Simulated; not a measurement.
# Two states of K2Pd4O5F

```xyz
12
Lattice="3.1312 -5.3849 0.0251 -3.0694 1.8008 6.3269 -3.0556 -5.3413 -0.0104" Properties=species:S:1:pos:R:3 pbc="T T T"
Pd    1.5219   -2.6779    0.0246
Pd   -1.5257   -2.7302    0.0214
Pd    0.0515   -5.2578    0.0863
Pd   -0.0218   -3.6018    6.3405
K    -3.0269   -5.3774    3.1912
K     0.0674   -3.5671    3.2014
O    -4.5888   -4.5137    5.4256
F    -3.0315   -7.1253    5.4219
O    -1.5300   -4.4755    5.3763
O     1.5220   -4.4867    0.9823
O    -1.3384   -4.4037    1.0203
O     0.0461   -1.8106    0.9639
```

Method: PBE; PAW, plane waves to 420 eV, 4×3×4 (shifted by 0.5, 0, 0.5 steps) mesh, cold occupations (width 0.1055 eV), atoms fixed. The cell carries a charge of -2 e on a uniform background.

State A: Pd4 up (collinear spin). State B: no moments (no spin polarisation).

Question: Compare the two self-consistent states.

Answer: State A is lower by 9.2 meV an atom at zero smearing. So small a gap isn't resolved on this mesh where a state is a metal.

```json
{"state": "A", "free energy (meV/atom)": "0.0", "largest moment in a small sphere (μB)": "0.88", "net moment (μB/cell)": "2.22", "gap on mesh (eV)": "metal", "pressure (GPa)": "n/a", "largest force (eV/Å)": "4.42"}
{"state": "B", "free energy (meV/atom)": "9.0", "largest moment in a small sphere (μB)": "0.00", "net moment (μB/cell)": "0.00", "gap on mesh (eV)": "metal", "pressure (GPa)": "n/a", "largest force (eV/Å)": "4.40"}
```

Origin: a cell with a point defect, so it need not be a known compound. Caveats: the k mesh is coarse if the cell is a metal; atoms or cell far from equilibrium; charged cell with a uniform background; odd electron count without spin polarisation, so a magnetic state may lie lower.

Run times: of two timed runs behind this (inputs of 12 atoms), the shorter took 61 s of wall time and the longer 2.6 min, on 2 threads of Intel Xeon 6975P-C (Granite Rapids). Launch command: `dft run input.yaml --threads 2 --pin off --max-ram 5120MiB --backend cpu --events-out ev --progress --plain --runs-dir out`. The hosts were shared with other jobs. The program was a development build.
